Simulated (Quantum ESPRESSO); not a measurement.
# TiSe (Pm-3m) in Quantum ESPRESSO: reference runs, part 2 of 2

Quantum ESPRESSO 7.5. Earlier steps stand in the parts before.

### Step 3. Single point, PBE (atoms moved at random, drawn with an rms of 0.05 Å)

pw.in

```
&CONTROL
  calculation = 'scf'
  prefix = 'pwscf'
  outdir = './tmp'
  pseudo_dir = './pseudo'
  tprnfor = .true.
  tstress = .true.
  disk_io = 'nowf'
/
&SYSTEM
  ibrav = 0
  nat = 2
  ntyp = 2
  ecutwfc = 55
  ecutrho = 440
  nbnd = 15
  occupations = 'smearing'
  smearing = 'fd'
  degauss = 0.00367493
/
&ELECTRONS
  conv_thr = 4d-10
  electron_maxstep = 120
  mixing_beta = 0.5
/
ATOMIC_SPECIES
Ti    47.8670 ti_pbe_v1.4.uspp.F.UPF
Se    78.9710 Se_pbe_v1.uspp.F.UPF
CELL_PARAMETERS angstrom
   3.2035900000    0.0000000000    0.0000000000
   0.0000000000    3.2035900000    0.0000000000
   0.0000000000    0.0000000000    3.2035900000
ATOMIC_POSITIONS crystal
Ti    -0.0003860000    0.0037140000    0.0030810000
Se     0.5205570000    0.5218590000    0.4812210000
K_POINTS automatic
8 8 8 0 0 0
```

Potentials or basis: SSSP 1.3 efficiency PBE.

Run with:

```
$ OMP_NUM_THREADS=1 pw.x -in pw.in > pw.out
```

pw.out:

```text
This program is part of the open-source Quantum ESPRESSO suite
     for quantum simulation of materials; please cite
[... 6 lines left out ...]
     --------------------
     sticks:   dense  smooth     PW     G-vecs:    dense   smooth      PW
     Sum        1281     641    197                34505    12197    2109

     Using Slab Decomposition

     bravais-lattice index     =            0
     lattice parameter (alat)  =       6.0539  a.u.
     unit-cell volume          =     221.8745 (a.u.)^3
     number of atoms/cell      =            2
     number of atomic types    =            2
     number of electrons       =        18.00
     number of Kohn-Sham states=           15
     kinetic-energy cutoff     =      55.0000  Ry
     charge density cutoff     =     440.0000  Ry
     scf convergence threshold =      4.0E-10
     mixing beta               =       0.5000
     number of iterations used =            8  plain     mixing
     Exchange-correlation= SLA  PW   PBE  PBE
                           (   1   4   3   4   0   0   0)

     celldm(1)=   6.053908  celldm(2)=   0.000000  celldm(3)=   0.000000
     celldm(4)=   0.000000  celldm(5)=   0.000000  celldm(6)=   0.000000

     crystal axes: (cart. coord. in units of alat)
               a(1) = (   1.000000   0.000000   0.000000 )
               a(2) = (   0.000000   1.000000   0.000000 )
               a(3) = (   0.000000   0.000000   1.000000 )

     reciprocal axes: (cart. coord. in units 2 pi/alat)
               b(1) = (  1.000000  0.000000  0.000000 )
               b(2) = (  0.000000  1.000000  0.000000 )
               b(3) = (  0.000000  0.000000  1.000000 )

     PseudoPot. # 1 for Ti read from file:
     ti_pbe_v1.4.uspp.F.UPF
     Pseudo is Ultrasoft + core correction, Zval = 12.0
     Generated by new atomic code, or converted to UPF format
     Using radial grid of  851 points,  6 beta functions with:
                l(1) =   0
                l(2) =   0
                l(3) =   1
                l(4) =   1
                l(5) =   2
                l(6) =   2
     Q(r) pseudized with  6 coefficients,  rinner =    1.000   1.000   1.000
                                                       1.000   1.000

     PseudoPot. # 2 for Se read from file:
     Se_pbe_v1.uspp.F.UPF
     Pseudo is Ultrasoft + core correction, Zval =  6.0
     Generated by new atomic code, or converted to UPF format
     Using radial grid of  877 points,  6 beta functions with:
                l(1) =   0
                l(2) =   0
                l(3) =   1
                l(4) =   1
                l(5) =   2
                l(6) =   2
     Q(r) pseudized with  8 coefficients,  rinner =    1.300   1.300   1.300
                                                       1.300   1.300

     atomic species   valence    mass     pseudopotential
     Ti               12.00    47.86700     Ti( 1.00)
     Se                6.00    78.97100     Se( 1.00)

     No symmetry found

   Cartesian axes

     site n.     atom                  positions (alat units)
         1        Ti     tau(   1) = (  -0.0003860   0.0037140   0.0030810  )
         2        Se     tau(   2) = (   0.5205570   0.5218590   0.4812210  )

     number of k points=   260  Fermi-Dirac smearing, width (Ry)=  0.0037

     Number of k-points >= 100: set verbosity='high' to print them.

     Dense  grid:    34505 G-vectors     FFT dimensions: (  45,  45,  45)

     Smooth grid:    12197 G-vectors     FFT dimensions: (  30,  30,  30)

     Check: negative core charge=   -0.000002

     Initial potential from superposition of free atoms

     starting charge      16.9999, renormalised to      18.0000

     negative rho (up, down):  1.292E-03 0.000E+00
     Starting wfcs are   14 randomized atomic wfcs +    1 random wfcs

     Self-consistent Calculation

     iteration #  1     ecut=    55.00 Ry     beta= 0.50
     Davidson diagonalization with overlap
     ethr =  1.00E-02,  avg # of iterations =  4.4

     Threshold (ethr) on eigenvalues was too large:
     Diagonalizing with lowered threshold

     Davidson diagonalization with overlap
     ethr =  8.51E-04,  avg # of iterations =  1.2

     negative rho (up, down):  1.194E-03 0.000E+00

     total energy              =    -162.93014554 Ry
     estimated scf accuracy    <       0.15913365 Ry

     iteration #  2     ecut=    55.00 Ry     beta= 0.50
     Davidson diagonalization with overlap
     ethr =  8.84E-04,  avg # of iterations =  2.6

     negative rho (up, down):  9.020E-04 0.000E+00

     total energy              =    -162.94737076 Ry
     estimated scf accuracy    <       0.12986202 Ry

     iteration #  3     ecut=    55.00 Ry     beta= 0.50
     Davidson diagonalization with overlap
     ethr =  7.21E-04,  avg # of iterations =  1.5

     negative rho (up, down):  7.318E-04 0.000E+00

     total energy              =    -162.97636754 Ry
     estimated scf accuracy    <       0.00953104 Ry

     iteration #  4     ecut=    55.00 Ry     beta= 0.50
     Davidson diagonalization with overlap
     ethr =  5.30E-05,  avg # of iterations =  2.0

     negative rho (up, down):  6.034E-04 0.000E+00

     total energy              =    -162.97762682 Ry
     estimated scf accuracy    <       0.00036564 Ry

     iteration #  5     ecut=    55.00 Ry     beta= 0.50
     Davidson diagonalization with overlap
     c_bands:  1 eigenvalues not converged
     ethr =  2.03E-06,  avg # of iterations =  5.4

     negative rho (up, down):  5.919E-04 0.000E+00

     total energy              =    -162.97768170 Ry
     estimated scf accuracy    <       0.00004737 Ry

     iteration #  6     ecut=    55.00 Ry     beta= 0.50
     Davidson diagonalization with overlap
     ethr =  2.63E-07,  avg # of iterations =  4.0

     negative rho (up, down):  5.928E-04 0.000E+00

     total energy              =    -162.97769655 Ry
     estimated scf accuracy    <       0.00000027 Ry

     iteration #  7     ecut=    55.00 Ry     beta= 0.50
     Davidson diagonalization with overlap
     ethr =  1.52E-09,  avg # of iterations =  5.2

     negative rho (up, down):  5.930E-04 0.000E+00

     total energy              =    -162.97769725 Ry
     estimated scf accuracy    <       0.00000001 Ry

     iteration #  8     ecut=    55.00 Ry     beta= 0.50
     Davidson diagonalization with overlap
     ethr =  6.21E-11,  avg # of iterations =  4.0

     negative rho (up, down):  5.930E-04 0.000E+00

     total energy              =    -162.97769726 Ry
     estimated scf accuracy    <          4.6E-10 Ry

     iteration #  9     ecut=    55.00 Ry     beta= 0.50
     Davidson diagonalization with overlap
     ethr =  2.53E-12,  avg # of iterations =  4.7

     negative rho (up, down):  5.930E-04 0.000E+00

     End of self-consistent calculation

     Number of k-points >= 100: set verbosity='high' to print the bands.

     the Fermi energy is    13.5765 ev

!    total energy              =    -162.97769726 Ry
     estimated scf accuracy    <          2.0E-11 Ry
     smearing contrib. (-TS)   =      -0.00044361 Ry
     internal energy E=F+TS    =    -162.97725365 Ry

     The total energy is F=E-TS. E is the sum of the following terms:
     one-electron contribution =     -39.93866748 Ry
     hartree contribution      =      28.27792898 Ry
     xc contribution           =     -47.94266861 Ry
     ewald contribution        =    -103.37384655 Ry

     convergence has been achieved in   9 iterations

     negative rho (up, down):  5.930E-04 0.000E+00

     Forces acting on atoms (cartesian axes, Ry/au):

     atom    1 type  1   force =     0.00582027    0.00506379   -0.00606661
     atom    2 type  2   force =    -0.00582027   -0.00506379    0.00606661

     Total force =     0.013880     Total SCF correction =     0.000006

     Computing stress (Cartesian axis) and pressure

     negative rho (up, down):  5.930E-04 0.000E+00
          total   stress  (Ry/bohr**3)                   (kbar)     P=        3.80
   0.00002632   0.00004096  -0.00004923            3.87        6.03       -7.24
   0.00004096   0.00002400  -0.00004273            6.03        3.53       -6.29
  -0.00004923  -0.00004273   0.00002715           -7.24       -6.29        3.99

=------------------------------------------------------------------------------=
   JOB DONE.
=------------------------------------------------------------------------------=
```

Run time: 94 s. Hardware: 1 thread of Arm Neoverse V1, shared host; peak memory 0.24 GiB.

What came out:

```yaml
Free_energy: -2217.4245 eV
Pressure: 0.4 GPa
Largest_force: 0.252 eV/Å
Band_gap_on_the_k_mesh: none (metal or under the smearing width)
```

Forces on the atoms (eV/Å):
```
Ti   0.150  0.130 -0.156
Se  -0.150 -0.130  0.156
```

Stress tensor (GPa, compression positive):
```
 0.39  0.60 -0.72
 0.60  0.35 -0.63
-0.72 -0.63  0.40
```

Levels at points of the mesh, in eV from the Fermi level:
| k point | band 5 | band 6 | band 7 | band 8 | band 9 | band 10 | band 11 | band 12 | band 13 | band 14 |
| --- | --- | --- | --- | --- | --- | --- | --- | --- | --- | --- |
| (0.00, 0.00, 0.00) | -15.91 | -2.12 | -2.08 | -1.70 | -1.39 | -1.35 | 1.34 | 1.34 | 1.36 | 2.98 |
| (0.00, 0.00, -0.50) | -14.46 | -7.94 | -2.53 | -2.50 | -0.98 | 1.51 | 2.04 | 3.47 | 3.55 | 5.30 |
| (0.00, -0.50, -0.50) | -13.71 | -5.99 | -5.98 | -1.85 | -0.33 | 0.28 | 0.50 | 1.05 | 2.20 | 4.10 |
| (-0.50, -0.50, -0.50) | -12.39 | -6.24 | -6.24 | -6.22 | 2.26 | 2.26 | 2.30 | 2.37 | 2.38 | 3.73 |
| (-0.50, 0.00, 0.00) | -14.46 | -7.94 | -2.53 | -2.50 | -0.98 | 1.51 | 2.04 | 3.46 | 3.55 | 5.30 |
| (0.00, -0.50, 0.00) | -14.46 | -7.94 | -2.53 | -2.50 | -0.98 | 1.51 | 2.04 | 3.45 | 3.54 | 5.31 |
| (-0.50, 0.00, 0.50) | -13.71 | -5.99 | -5.98 | -1.85 | -0.35 | 0.27 | 0.52 | 1.03 | 2.20 | 4.10 |
| (-0.50, 0.50, 0.00) | -13.71 | -5.99 | -5.98 | -1.85 | -0.33 | 0.28 | 0.49 | 1.06 | 2.20 | 4.10 |

### Step 4. Single point, PBE, 15.45 Å³/atom

Edit pw.in of step 3 so:

```diff
@@ -29,8 +29,8 @@
 CELL_PARAMETERS angstrom
-   3.2035900000    0.0000000000    0.0000000000
-   0.0000000000    3.2035900000    0.0000000000
-   0.0000000000    0.0000000000    3.2035900000
+   3.1381922620    0.0000000000    0.0000000000
+   0.0000000000    3.1381922620    0.0000000000
+   0.0000000000    0.0000000000    3.1381922620
 ATOMIC_POSITIONS crystal
-Ti    -0.0003860000    0.0037140000    0.0030810000
-Se     0.5205570000    0.5218590000    0.4812210000
+Ti     0.0000000000    0.0000000000    0.0000000000
+Se     0.5000000000    0.5000000000    0.5000000000
 K_POINTS automatic
```

Run with:

```
$ OMP_NUM_THREADS=1 pw.x -in pw.in > pw.out
```

Wall time 16 s (1 thread of Arm Neoverse V1, shared host); peak memory 0.15 GiB.

The run converged. Its results:

* Free energy: -2217.3905 eV
* Pressure: 8.1 GPa
* Band gap on the k mesh: none (metal or under the smearing width)

### Step 5. Single point, PBE, 15.78 Å³/atom

Edit pw.in of step 4 so:

```diff
@@ -29,5 +29,5 @@
 CELL_PARAMETERS angstrom
-   3.1381922620    0.0000000000    0.0000000000
-   0.0000000000    3.1381922620    0.0000000000
-   0.0000000000    0.0000000000    3.1381922620
+   3.1602929357    0.0000000000    0.0000000000
+   0.0000000000    3.1602929357    0.0000000000
+   0.0000000000    0.0000000000    3.1602929357
 ATOMIC_POSITIONS crystal
```

Run with:

```
$ OMP_NUM_THREADS=1 pw.x -in pw.in > pw.out
```

Run time: 16 s. Hardware: 1 thread of Arm Neoverse V1, shared host; peak memory 0.15 GiB.

The run converged. Its results:

- Free energy: -2217.4175 eV
- Pressure: 5.1 GPa
- Band gap on the k mesh: none (metal or under the smearing width)

### Step 6. Single point, PBE, 16.11 Å³/atom

Edit pw.in of step 5 so:

```diff
@@ -29,5 +29,5 @@
 CELL_PARAMETERS angstrom
-   3.1602929357    0.0000000000    0.0000000000
-   0.0000000000    3.1602929357    0.0000000000
-   0.0000000000    0.0000000000    3.1602929357
+   3.1820887481    0.0000000000    0.0000000000
+   0.0000000000    3.1820887481    0.0000000000
+   0.0000000000    0.0000000000    3.1820887481
 ATOMIC_POSITIONS crystal
```

Potentials or basis: SSSP 1.3 efficiency PBE.

Run with:

```
$ OMP_NUM_THREADS=1 pw.x -in pw.in > pw.out
```

It took 18 s on 1 thread of Arm Neoverse V1, shared host; peak memory 0.16 GiB.

Results (log left out):

| Item | Value |
| --- | --- |
| Free energy | -2217.4326 eV |
| Pressure | 2.3 GPa |
| Band gap on the k mesh | none (metal or under the smearing width) |

### Step 7. Single point, PBE, 16.44 Å³/atom

Edit pw.in of step 6 so:

```diff
@@ -29,5 +29,5 @@
 CELL_PARAMETERS angstrom
-   3.1820887481    0.0000000000    0.0000000000
-   0.0000000000    3.1820887481    0.0000000000
-   0.0000000000    0.0000000000    3.1820887481
+   3.2035900000    0.0000000000    0.0000000000
+   0.0000000000    3.2035900000    0.0000000000
+   0.0000000000    0.0000000000    3.2035900000
 ATOMIC_POSITIONS crystal
```

Run with:

```
$ OMP_NUM_THREADS=1 pw.x -in pw.in > pw.out
```

Run time: 19 s. Hardware: 1 thread of Arm Neoverse V1, shared host; peak memory 0.16 GiB.

Results (log left out):

```
Free energy            : -2217.4372 eV
Pressure               : -0.1 GPa
Band gap on the k mesh : none (metal or under the smearing width)
```

### Step 8. Single point, PBE, 16.77 Å³/atom

Edit pw.in of step 7 so:

```diff
@@ -29,5 +29,5 @@
 CELL_PARAMETERS angstrom
-   3.2035900000    0.0000000000    0.0000000000
-   0.0000000000    3.2035900000    0.0000000000
-   0.0000000000    0.0000000000    3.2035900000
+   3.2248064461    0.0000000000    0.0000000000
+   0.0000000000    3.2248064461    0.0000000000
+   0.0000000000    0.0000000000    3.2248064461
 ATOMIC_POSITIONS crystal
```

Run with:

```
$ OMP_NUM_THREADS=1 pw.x -in pw.in > pw.out
```

It took 18 s on 1 thread of Arm Neoverse V1, shared host; peak memory 0.16 GiB.

It converged, with:

| Item | Value |
| --- | --- |
| Free energy | -2217.4322 eV |
| Pressure | -2.3 GPa |
| Band gap on the k mesh | none (metal or under the smearing width) |

### Step 9. Single point, PBE, 17.10 Å³/atom

Edit pw.in of step 8 so:

```diff
@@ -29,5 +29,5 @@
 CELL_PARAMETERS angstrom
-   3.2248064461    0.0000000000    0.0000000000
-   0.0000000000    3.2248064461    0.0000000000
-   0.0000000000    0.0000000000    3.2248064461
+   3.2457473345    0.0000000000    0.0000000000
+   0.0000000000    3.2457473345    0.0000000000
+   0.0000000000    0.0000000000    3.2457473345
 ATOMIC_POSITIONS crystal
```

Potentials or basis: SSSP 1.3 efficiency PBE.

Run with:

```
$ OMP_NUM_THREADS=1 pw.x -in pw.in > pw.out
```

Run time: 19 s. Hardware: 1 thread of Arm Neoverse V1, shared host; peak memory 0.17 GiB.

It converged, with:

```yaml
Free_energy: -2217.4186 eV
Pressure: -4.3 GPa
Band_gap_on_the_k_mesh: none (metal or under the smearing width)
```

### Step 10. Single point, PBE, 17.43 Å³/atom

Edit pw.in of step 9 so:

```diff
@@ -29,5 +29,5 @@
 CELL_PARAMETERS angstrom
-   3.2457473345    0.0000000000    0.0000000000
-   0.0000000000    3.2457473345    0.0000000000
-   0.0000000000    0.0000000000    3.2457473345
+   3.2664214418    0.0000000000    0.0000000000
+   0.0000000000    3.2664214418    0.0000000000
+   0.0000000000    0.0000000000    3.2664214418
 ATOMIC_POSITIONS crystal
```

Run with:

```
$ OMP_NUM_THREADS=1 pw.x -in pw.in > pw.out
```

Wall time 19 s (1 thread of Arm Neoverse V1, shared host); peak memory 0.17 GiB.

The run converged. Its results:

```yaml
Free_energy: -2217.3973 eV
Pressure: -6.1 GPa
Band_gap_on_the_k_mesh: none (metal or under the smearing width)
```

### Step 11. Equation of state, PBE

Potentials or basis: SSSP 1.3 efficiency PBE.

No new run: the results of the series are fitted here.

Results:

| Item | Value |
| --- | --- |
| Equilibrium volume | 16.43 Å³/atom |
| Bulk modulus | 117 GPa |
| Pressure derivative of the bulk modulus | 4.3 |

Energy against volume, from the lowest point:
| volume (Å³/atom) | energy (meV/atom) |
| --- | --- |
| 15.453 | 23.32 |
| 15.782 | 9.84 |
| 16.110 | 2.27 |
| 16.439 | 0.00 |
| 16.768 | 2.50 |
| 17.097 | 9.30 |
| 17.426 | 19.96 |

### Step 12. The runs side by side

| task | cell | gap on the mesh (eV) | pressure (GPa) |
| --- | --- | --- | --- |
| single point | as given | none | -0.1 |
| single point | atoms moved at random, drawn with an rms of 0.05 Å | none | 0.4 |
| equation of state | as given | - | - |

Alike in all rows: level PBE; potentials or basis SSSP 1.3 efficiency PBE; no spin polarisation; k mesh 8 × 8 × 8; cutoff (eV) 748; smearing fermi-dirac 0.05 eV.

Total energies depend on the potentials used, so only differences within one code and one set of settings carry meaning.
